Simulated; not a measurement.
All numbers below come from an electronic-structure code, DFT PBE, scalar-relativistic, plane waves, PAW. All cells share a 420 eV cutoff and Γ-centred k meshes spaced at most about 0.3 Å⁻¹ (about 0.25 or finer for metals, 2π included). No spin polarisation.

These are static total energies at zero pressure.

**Question.** Which of these relaxed structures of Hf₂Ge₃ is the lowest in energy?
A.

```cif
data_structure
_symmetry_space_group_name_H-M 'P6_3/mmc'
_symmetry_Int_Tables_number 194
_cell_length_a 3.8046
_cell_length_b 3.8046
_cell_length_c 16.0675
_cell_angle_alpha 90.000
_cell_angle_beta 90.000
_cell_angle_gamma 120.000
_cell_volume 201.42
loop_
_atom_site_label
_atom_site_type_symbol
_atom_site_symmetry_multiplicity
_atom_site_Wyckoff_symbol
_atom_site_fract_x
_atom_site_fract_y
_atom_site_fract_z
_atom_site_occupancy
Hf1 Hf 4 f 0.33333 0.66667 0.35162 1
Ge1 Ge 4 f 0.33333 0.66667 0.54038 1
Ge2 Ge 2 b 0.00000 0.00000 0.25000 1
```

B.

```cif
data_structure
_symmetry_space_group_name_H-M 'P-3m1'
_symmetry_Int_Tables_number 164
_cell_length_a 4.7021
_cell_length_b 4.7021
_cell_length_c 5.5673
_cell_angle_alpha 90.000
_cell_angle_beta 90.000
_cell_angle_gamma 120.000
_cell_volume 106.60
loop_
_atom_site_label
_atom_site_type_symbol
_atom_site_symmetry_multiplicity
_atom_site_Wyckoff_symbol
_atom_site_fract_x
_atom_site_fract_y
_atom_site_fract_z
_atom_site_occupancy
Hf1 Hf 2 d 0.33333 0.66667 0.12414 1
Ge1 Ge 1 a 0.00000 0.00000 0.00000 1
Ge2 Ge 2 d 0.33333 0.66667 0.61789 1
```

C.

```cif
data_structure
_symmetry_space_group_name_H-M 'Pn-3m:1'
_symmetry_Int_Tables_number 224
_cell_length_a 6.2826
_cell_length_b 6.2826
_cell_length_c 6.2826
_cell_angle_alpha 90.000
_cell_angle_beta 90.000
_cell_angle_gamma 90.000
_cell_volume 247.98
loop_
_atom_site_label
_atom_site_type_symbol
_atom_site_symmetry_multiplicity
_atom_site_Wyckoff_symbol
_atom_site_fract_x
_atom_site_fract_y
_atom_site_fract_z
_atom_site_occupancy
Hf1 Hf 4 b 0.25000 0.25000 0.25000 1
Ge1 Ge 6 d 0.00000 0.50000 0.50000 1
```

**Answer.** A. The next of these, B, lies 228 meV/atom higher. Forms: A P6_3/mmc; B P-3m1; C Pn-3m. Counting Ge atoms around Hf (those within 1.25 times the shortest such distance or 1.15 times the sum of covalent radii, 1.27 where that leaves under three): A has Hf 7; B has Hf 8; C has Hf 6. A holds Ge–Ge nets (shortest 2.55 Å) (bonds between like non-metal atoms; other contacts aren't counted). All come from invented guesses. The lowest form computed isn't among them: it has space group Pmmn (No. 59), 18.3 Å³/atom and lies 169 meV/atom below the best shown.

Spin–orbit coupling, which can matter for Hf, is left out. Cells relaxed within their symmetry can be saddle points. Some structure types and database cells were kept out of the candidates from the start, so a known form may be missing.
